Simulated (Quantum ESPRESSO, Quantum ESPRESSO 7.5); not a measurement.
## GaN, zinc blende or diamond type, strained in the (001) plane, stepped through biaxial strain in the plane

What law, if any, do the results for GaN, zinc blende or diamond type, strained in the (001) plane follow against biaxial strain in the plane?

Method: plane-wave DFT, PBE, GBRV ultrasoft pseudopotentials, in Quantum ESPRESSO 7.5.

**1. Set-up**

It takes space group F-43m (No. 216, cubic). The conventional cell has a = 4.550 Å, b = 4.550 Å, c = 4.550 Å, α = 90.00°, β = 90.00°, γ = 90.00°. Nearest to Ga lie 4 N at 1.97 Å. Nearest to N lie 4 Ga at 1.97 Å. Farther neighbours and most contacts between anions are not listed.

As a file:

```cif
data_structure
_symmetry_space_group_name_H-M 'F-43m'
_symmetry_Int_Tables_number 216
_cell_length_a 4.5500
_cell_length_b 4.5500
_cell_length_c 4.5500
_cell_angle_alpha 90.000
_cell_angle_beta 90.000
_cell_angle_gamma 90.000
_cell_volume 94.20
loop_
_atom_site_label
_atom_site_type_symbol
_atom_site_symmetry_multiplicity
_atom_site_Wyckoff_symbol
_atom_site_fract_x
_atom_site_fract_y
_atom_site_fract_z
_atom_site_occupancy
Ga1 Ga 4 a 0.00000 0.00000 0.00000 1
N1 N 4 c 0.75000 0.75000 0.25000 1
```

Set-up: The cubic cell is relaxed first; each member is held at its strain in the plane while the axis along [001] relaxes. pwcond (ikind = 0) gives the complex bands along [001] at three points across. Fixed occupations.

Members -2, -1, 0, 1 and 2 took the same steps and show in the table alone.

**2. Variable-cell relaxation of the reference**

The bulk crystal is relaxed in cell and atoms; the members are built on its lattice constants.

File ref.vc.in:

```
&control
  prefix = 'ref.vc'
  outdir = './out'
  pseudo_dir = './pseudo'
  nstep = 40
  forc_conv_thr = 0.001
  calculation = 'vc-relax'
/
&system
  ibrav = 0
  nat = 4
  ntyp = 2
  ecutwfc = 50
  ecutrho = 250
  occupations = 'fixed'
/
&electrons
  conv_thr = 1e-10
  mixing_beta = 0.6
  electron_maxstep = 120
/
&ions
/
&cell
  press_conv_thr = 0.2
/
ATOMIC_SPECIES
  Ga  69.7230  ga_pbe_v1.4.uspp.F.UPF
  N   14.0070  n_pbe_v1.2.uspp.F.UPF
CELL_PARAMETERS angstrom
  3.21733585439879 0.00000000000000 0.00000000000000
  0.00000000000000 3.21733585439879 0.00000000000000
  0.00000000000000 0.00000000000000 4.55000000000000
ATOMIC_POSITIONS crystal
  Ga  0.000000000000 0.000000000000 0.000000000000
  N   0.500000000000 0.000000000000 0.250000000000
  Ga  0.500000000000 0.500000000000 0.500000000000
  N   0.000000000000 0.500000000000 0.750000000000
K_POINTS automatic
  8 8 6 0 0 0
```

Run with:

```console
> OMP_NUM_THREADS=1 mpirun -n 4 pw.x -nk 4 -in ref.vc.in > ref.vc.out
```

Log:

```text
Program PWSCF v.7.5 starts
[citation notice left out]

     Parallel version (MPI & OpenMP), running on       4 processor cores
     Number of MPI processes:                 4
     Threads/MPI process:                     1

     MPI processes distributed on     1 nodes
[...]
Current dimensions of program PWSCF are:
     Max number of different atomic species (ntypx) = 10
     Max number of k-points (npk) =  40000
     Max angular momentum in pseudopotentials (lmaxx) =  4
     Found identity + ( -0.5000 -0.5000 -0.5000) symmetry
     This is a supercell, fractional translations are disabled
     Message from routine setup:
     using ibrav=0 with symmetry is DISCOURAGED, use correct ibrav instead

     K-points division:     npool     =       4
     Subspace diagonalization in iterative solution of the eigenvalue problem:
     a serial algorithm will be used

     G-vector sticks info
     --------------------
     sticks:   dense  smooth     PW     G-vecs:    dense   smooth      PW
     Sum         749     593    185                21351    15271    2661

     Using Slab Decomposition

     bravais-lattice index     =            0
     lattice parameter (alat)  =       6.0799  a.u.
     unit-cell volume          =     317.8343 (a.u.)^3
     number of atoms/cell      =            4
     number of atomic types    =            2
     number of electrons       =        48.00
     number of Kohn-Sham states=           24
     kinetic-energy cutoff     =      50.0000  Ry
     charge density cutoff     =     250.0000  Ry
     scf convergence threshold =      1.0E-10
     mixing beta               =       0.6000
     number of iterations used =            8  plain     mixing
     energy convergence thresh.=      1.0E-04
     force convergence thresh. =      1.0E-03
     press convergence thresh. =      2.0E-01
     Exchange-correlation= SLA  PW   PBE  PBE
                           (   1   4   3   4   0   0   0)
     nstep                     =           40

     celldm(1)=   6.079884  celldm(2)=   0.000000  celldm(3)=   0.000000
     celldm(4)=   0.000000  celldm(5)=   0.000000  celldm(6)=   0.000000

     crystal axes: (cart. coord. in units of alat)
               a(1) = (   1.000000   0.000000   0.000000 )
               a(2) = (   0.000000   1.000000   0.000000 )
               a(3) = (   0.000000   0.000000   1.414214 )

     reciprocal axes: (cart. coord. in units 2 pi/alat)
               b(1) = (  1.000000  0.000000  0.000000 )
               b(2) = (  0.000000  1.000000  0.000000 )
               b(3) = (  0.000000  0.000000  0.707107 )

     PseudoPot. # 1 for Ga read from file:
     ./pseudo/ga_pbe_v1.4.uspp.F.UPF
     Pseudo is Ultrasoft + core correction, Zval = 19.0
     Generated by new atomic code, or converted to UPF format
     Using radial grid of  871 points,  6 beta functions with:
                l(1) =   0
                l(2) =   0
                l(3) =   1
                l(4) =   1
                l(5) =   2
                l(6) =   2
     Q(r) pseudized with  8 coefficients,  rinner =    1.250   1.250   1.250
                                                       1.250   1.250

     PseudoPot. # 2 for N  read from file:
     ./pseudo/n_pbe_v1.2.uspp.F.UPF
     Pseudo is Ultrasoft + core correction, Zval =  5.0
     Generated by new atomic code, or converted to UPF format
     Using radial grid of  729 points,  4 beta functions with:
                l(1) =   0
                l(2) =   0
                l(3) =   1
                l(4) =   1
     Q(r) pseudized with  8 coefficients,  rinner =    0.900   0.900   0.900

     atomic species   valence    mass     pseudopotential
     Ga               19.00    69.72300     Ga( 1.00)
     N                 5.00    14.00700     N ( 1.00)

      8 Sym. Ops. (no inversion) found

   Cartesian axes

     site n.     atom                  positions (alat units)
         1        Ga     tau(   1) = (   0.0000000   0.0000000   0.0000000  )
         2        N      tau(   2) = (   0.5000000   0.0000000   0.3535534  )
         3        Ga     tau(   3) = (   0.5000000   0.5000000   0.7071068  )
         4        N      tau(   4) = (   0.0000000   0.5000000   1.0606602  )

     number of k points=    60
                       cart. coord. in units 2pi/alat
        k(    1) = (   0.0000000   0.0000000   0.0000000), wk =   0.0052083
        k(    2) = (   0.0000000   0.0000000   0.1178511), wk =   0.0104167
        k(    3) = (   0.0000000   0.0000000   0.2357023), wk =   0.0104167
        k(    4) = (   0.0000000   0.0000000  -0.3535534), wk =   0.0052083
        k(    5) = (   0.0000000   0.1250000   0.0000000), wk =   0.0208333
        k(    6) = (   0.0000000   0.1250000   0.1178511), wk =   0.0416667
        k(    7) = (   0.0000000   0.1250000   0.2357023), wk =   0.0416667
        k(    8) = (   0.0000000   0.1250000  -0.3535534), wk =   0.0208333
        k(    9) = (   0.0000000   0.2500000   0.0000000), wk =   0.0208333
        k(   10) = (   0.0000000   0.2500000   0.1178511), wk =   0.0416667
[...]
k(   60) = (  -0.5000000  -0.5000000  -0.3535534), wk =   0.0052083

     Dense  grid:    21351 G-vectors     FFT dimensions: (  32,  32,  45)

     Smooth grid:    15271 G-vectors     FFT dimensions: (  27,  27,  40)

     Estimated max dynamical RAM per process >      46.84 MB

     Estimated total dynamical RAM >     171.74 MB

     Initial potential from superposition of free atoms

     starting charge      46.0000, renormalised to      48.0000
     Starting wfcs are   32 randomized atomic wfcs

     total cpu time spent up to now is        2.4 secs

     per-process dynamical memory:    34.8 Mb

     Self-consistent Calculation

     iteration #  1     ecut=    50.00 Ry     beta= 0.60
     Davidson diagonalization with overlap
     ethr =  1.00E-02,  avg # of iterations =  2.5

     total cpu time spent up to now is        4.1 secs

     total energy              =    -865.86524374 Ry
     estimated scf accuracy    <       9.89877491 Ry

     iteration #  2     ecut=    50.00 Ry     beta= 0.60
[...]
total energy              =    -870.35538519 Ry
     estimated scf accuracy    <       5.52530165 Ry

     iteration #  3     ecut=    50.00 Ry     beta= 0.60
[...]
total energy              =    -871.07215141 Ry
     estimated scf accuracy    <       0.24568011 Ry

     iteration #  4     ecut=    50.00 Ry     beta= 0.60
[...]
mixing beta               =       0.6000
     number of iterations used =            8  plain     mixing
     press convergence thresh. =      2.0E-01
     Exchange-correlation= SLA  PW   PBE  PBE
                           (   1   4   3   4   0   0   0)

     celldm(1)=   6.079884  celldm(2)=   0.000000  celldm(3)=   0.000000
     celldm(4)=   0.000000  celldm(5)=   0.000000  celldm(6)=   0.000000

     crystal axes: (cart. coord. in units of alat)
               a(1) = (   0.999728  -0.000000   0.000000 )
               a(2) = (  -0.000000   0.999728   0.000000 )
               a(3) = (   0.000000   0.000000   1.413789 )

     reciprocal axes: (cart. coord. in units 2 pi/alat)
               b(1) = (  1.000272  0.000000 -0.000000 )
               b(2) = (  0.000000  1.000272 -0.000000 )
               b(3) = ( -0.000000 -0.000000  0.707319 )

     PseudoPot. # 1 for Ga read from file:
     ./pseudo/ga_pbe_v1.4.uspp.F.UPF
     Pseudo is Ultrasoft + core correction, Zval = 19.0
     Generated by new atomic code, or converted to UPF format
     Using radial grid of  871 points,  6 beta functions with:
                l(1) =   0
                l(2) =   0
                l(3) =   1
                l(4) =   1
                l(5) =   2
                l(6) =   2
     Q(r) pseudized with  8 coefficients,  rinner =    1.250   1.250   1.250
                                                       1.250   1.250

     PseudoPot. # 2 for N  read from file:
     ./pseudo/n_pbe_v1.2.uspp.F.UPF
     Pseudo is Ultrasoft + core correction, Zval =  5.0
     Generated by new atomic code, or converted to UPF format
     Using radial grid of  729 points,  4 beta functions with:
                l(1) =   0
                l(2) =   0
                l(3) =   1
                l(4) =   1
     Q(r) pseudized with  8 coefficients,  rinner =    0.900   0.900   0.900

     atomic species   valence    mass     pseudopotential
     Ga               19.00    69.72300     Ga( 1.00)
     N                 5.00    14.00700     N ( 1.00)

      8 Sym. Ops. (no inversion) found

   Cartesian axes

     site n.     atom                  positions (alat units)
         1        Ga     tau(   1) = (   0.0000000   0.0000000   0.0000000  )
         2        N      tau(   2) = (   0.4998641  -0.0000000   0.3534472  )
         3        Ga     tau(   3) = (   0.4998641   0.4998641   0.7068944  )
         4        N      tau(   4) = (  -0.0000000   0.4998641   1.0603416  )

     number of k points=    60
                       cart. coord. in units 2pi/alat
        k(    1) = (   0.0000000   0.0000000   0.0000000), wk =   0.0052083
        k(    2) = (   0.0000000   0.0000000   0.1178865), wk =   0.0104167
        k(    3) = (   0.0000000   0.0000000   0.2357731), wk =   0.0104167
        k(    4) = (   0.0000000   0.0000000  -0.3536596), wk =   0.0052083
        k(    5) = (   0.0000000   0.1250340   0.0000000), wk =   0.0208333
        k(    6) = (   0.0000000   0.1250340   0.1178865), wk =   0.0416667
        k(    7) = (   0.0000000   0.1250340   0.2357731), wk =   0.0416667
        k(    8) = (   0.0000000   0.1250340  -0.3536596), wk =   0.0208333
        k(    9) = (   0.0000000   0.2500680   0.0000000), wk =   0.0208333
        k(   10) = (   0.0000000   0.2500680   0.1178865), wk =   0.0416667
[...]
k(   60) = (  -0.5001360  -0.5001360  -0.3536596), wk =   0.0052083

     Dense  grid:    21231 G-vectors     FFT dimensions: (  32,  32,  45)

     Smooth grid:    15271 G-vectors     FFT dimensions: (  27,  27,  40)

     Estimated max dynamical RAM per process >      47.01 MB

     Estimated total dynamical RAM >     172.49 MB

     Initial potential from superposition of free atoms

     starting charge      46.0000, renormalised to      48.0000
     Starting wfcs are   32 randomized atomic wfcs

     total cpu time spent up to now is       42.2 secs

     per-process dynamical memory:    37.5 Mb

     Self-consistent Calculation

     iteration #  1     ecut=    50.00 Ry     beta= 0.60
     Davidson diagonalization with overlap
     c_bands:  1 eigenvalues not converged
     c_bands:  1 eigenvalues not converged
     ethr =  1.00E-06,  avg # of iterations = 11.3

     total cpu time spent up to now is       46.6 secs

     total energy              =    -864.73792053 Ry
     estimated scf accuracy    <      11.34923482 Ry

[...]
iteration # 15     ecut=    50.00 Ry     beta= 0.60
[...]
End of self-consistent calculation

          k = 0.0000 0.0000 0.0000 (  1891 PWs)   bands (ev):

   -82.3334 -82.3327 -82.3327 -82.3324 -82.3323 -82.3323  -5.3149  -4.3353
    -3.0138  -3.0138  -3.0138  -2.9308  -2.7331  -2.7331  -2.7188  -2.7188
    -2.6474  -1.0433   4.3661   7.7746   7.7746  10.3823  10.3823  10.3824

          k = 0.0000 0.0000 0.1179 (  1895 PWs)   bands (ev):

   -82.3333 -82.3327 -82.3327 -82.3324 -82.3324 -82.3323  -5.2171  -4.3603
    -2.9970  -2.9970  -2.9872  -2.9181  -2.7542  -2.7542  -2.7257  -2.7140
    -2.6522  -1.3485   4.7853   7.9218   7.9218   9.5213  10.1668  10.1668

          k = 0.0000 0.0000 0.2358 (  1900 PWs)   bands (ev):

   -82.3330 -82.3326 -82.3326 -82.3326 -82.3325 -82.3325  -4.9621  -4.4561
    -2.9498  -2.9498  -2.8963  -2.8857  -2.8099  -2.8099  -2.7235  -2.7009
    -2.6652  -1.9739   5.7715   8.2388   8.3380   8.3380   9.6196   9.6196

          k = 0.0000 0.0000-0.3537 (  1900 PWs)   bands (ev):

   -82.3328 -82.3328 -82.3325 -82.3325 -82.3325 -82.3325  -4.6651  -4.6651
    -2.8820  -2.8820  -2.8820  -2.8820  -2.8525  -2.8525  -2.6831  -2.6831
    -2.5057  -2.5057   6.9702   6.9702   8.9475   8.9475   8.9475   8.9475

          k = 0.0000 0.1250 0.0000 (  1899 PWs)   bands (ev):

   -82.3334 -82.3328 -82.3328 -82.3324 -82.3324 -82.3323  -5.2060  -4.3351
    -3.0027  -2.9967  -2.9735  -2.9174  -2.7563  -2.7444  -2.7236  -2.7163
    -2.6577  -0.9731   4.4574   7.1545   7.9096   9.3049  10.1291  10.3377

          k = 0.0000 0.1250 0.1179 (  1893 PWs)   bands (ev):

   -82.3333 -82.3328 -82.3327 -82.3324 -82.3323 -82.3323  -5.1176  -4.3590
    -2.9915  -2.9886  -2.9271  -2.9066  -2.7749  -2.7679  -2.7228  -2.7176
    -2.6579  -1.2532   4.7708   7.3975   8.0492   8.6029  10.1426  10.2129

[...]
highest occupied level (ev):    10.3824

!    total energy              =    -871.10091521 Ry
     estimated scf accuracy    <          9.7E-13 Ry

     The total energy is the sum of the following terms:
     one-electron contribution =    -681.25257177 Ry
     hartree contribution      =     365.45938760 Ry
     xc contribution           =    -108.08539777 Ry
     ewald contribution        =    -447.22233326 Ry

     convergence has been achieved in  15 iterations

     Forces acting on atoms (cartesian axes, Ry/au):

     atom    1 type  1   force =     0.00000000    0.00000000    0.00000000
     atom    2 type  2   force =     0.00000000    0.00000000   -0.00000003
     atom    3 type  1   force =     0.00000000    0.00000000    0.00000000
     atom    4 type  2   force =     0.00000000    0.00000000    0.00000003

     Total force =     0.000000     Total SCF correction =     0.000000
     SCF correction compared to forces is large: reduce conv_thr to get better values

     Computing stress (Cartesian axis) and pressure

          total   stress  (Ry/bohr**3)                   (kbar)     P=        0.00
   0.00000013  -0.00000000   0.00000000            0.02       -0.00        0.00
  -0.00000000   0.00000013   0.00000000           -0.00        0.02        0.00
   0.00000000   0.00000000  -0.00000023            0.00        0.00       -0.03

[...]
=------------------------------------------------------------------------------=
   JOB DONE.
=------------------------------------------------------------------------------=
```

Elapsed: 68 s, on 4 MPI ranks of Intel Xeon at 2.70GHz, shared host; peak memory 0.37 GiB; 4.5 min of CPU time.

Little changed from the start: no atom moved by 0.005 Å and no cell edge by 0.1 %.

 The last row is no step: it is a fresh SCF in the final cell with a new plane-wave basis, +0 meV from the row before.

This step gave:

```
free energy                    : -11851.9317 eV
valence top, on the run's zero : 10.38 eV
```

[end of part 1 of 5]

[Logs are printed without paths, hosts, clocks, repeated set-up lines and the standing remarks that a program may print on its own settings, such as how far it seeks lower states.]

[Hosts, paths, dates, database ids (printed as entryN), source tags and the programs' standing remarks are cut or masked in the printed files.]

[Maps of the electrostatic potential energy from the unnamed code leave out the sawtooth potential of an applied field or a dipole correction, so their vacuum need not be flat; planar profiles and work functions include it.]
